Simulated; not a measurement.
Method: DFT PBE, scalar-relativistic, plane waves, PAW. Settings: cutoff 420 eV, Γ-centred meshes spaced at most about 0.3 Å⁻¹, and about 0.25 Å⁻¹ or finer for metals (2π included), Gaussian smearing. No spin polarisation in the final relaxations.

All energies are static (0 K, no zero-point motion). All come from trial cells, and lower structures may exist.

Task: These unrelaxed guesses for Zr2F3 are each relaxed within their symmetry. Order them by the energy at which they end, lowest first.
1.

```
CELL_PARAMETERS angstrom
3.48290 0.00000 0.00000
-1.74145 3.01628 0.00000
0.00000 0.00000 5.35158
ATOMIC_POSITIONS crystal
Zr 0.66667 0.33333 0.75756
Zr 0.33333 0.66667 0.24244
F 0.00000 0.00000 0.00000
F 0.66667 0.33333 0.34890
F 0.33333 0.66667 0.65110
```

2.

```
CELL_PARAMETERS angstrom
3.13772 0.00000 0.00000
0.00000 3.13772 0.00000
0.00000 0.00000 6.41369
ATOMIC_POSITIONS crystal
Zr 0.50000 0.00000 0.26216
Zr 0.00000 0.50000 0.73784
F 0.00000 0.50000 0.36525
F 0.50000 0.00000 0.63475
F 0.50000 0.50000 0.00000
```

3.

```
CELL_PARAMETERS angstrom
2.78166 1.60599 2.24629
-2.78166 1.60599 2.24629
0.00000 -3.21199 2.24629
ATOMIC_POSITIONS crystal
Zr 0.26000 0.26000 0.26000
Zr 0.74000 0.74000 0.74000
F 0.00000 0.25000 0.75000
F 0.75000 0.00000 0.25000
F 0.25000 0.75000 0.00000
```

4.

```
CELL_PARAMETERS angstrom
2.31523 1.33670 3.73695
-2.31523 1.33670 3.73695
0.00000 -2.67340 3.73695
ATOMIC_POSITIONS crystal
Zr 0.65982 0.65982 0.65982
Zr 0.34018 0.34018 0.34018
F 0.00000 0.00000 0.50000
F 0.50000 0.00000 0.00000
F 0.00000 0.50000 0.00000
```

Result: 1 (ends in P-3m1, 0 meV/atom), 3 (ends in R32, 168 meV/atom), 4 (ends in R-3m, 227 meV/atom), 2 (ends in P-4m2, 254 meV/atom).

Weakly bound directions are ill-defined at this level, which has no dispersion term (P-3m1), and this can change margins and order among such cells. In P-3m1, R32, R-3m, P-4m2 an odd number of electrons in the primitive cell allows no gap without spin; a larger cell or a magnetic state could open one. A magnetic state wasn't ruled out in cells without spin, among them R-3m, P-4m2. Cells relaxed within their symmetry can be saddle points. Some types were kept out of the candidates beforehand, so the set may lack a known form.

Run times: 4 of the runs behind this (PBE cell relaxation; inputs of 5 atoms) took 3.4 to 5.3 min of wall time each, on one thread of Intel Xeon at 2.5 GHz (Skylake/Cascade Lake). Launch command: `dft run input.yaml --threads 1 --pin off --max-ram 2560MiB --backend cpu --events-out ev --progress --plain --runs-dir out`. The hosts were shared, so the times are rough. The program was a development build.
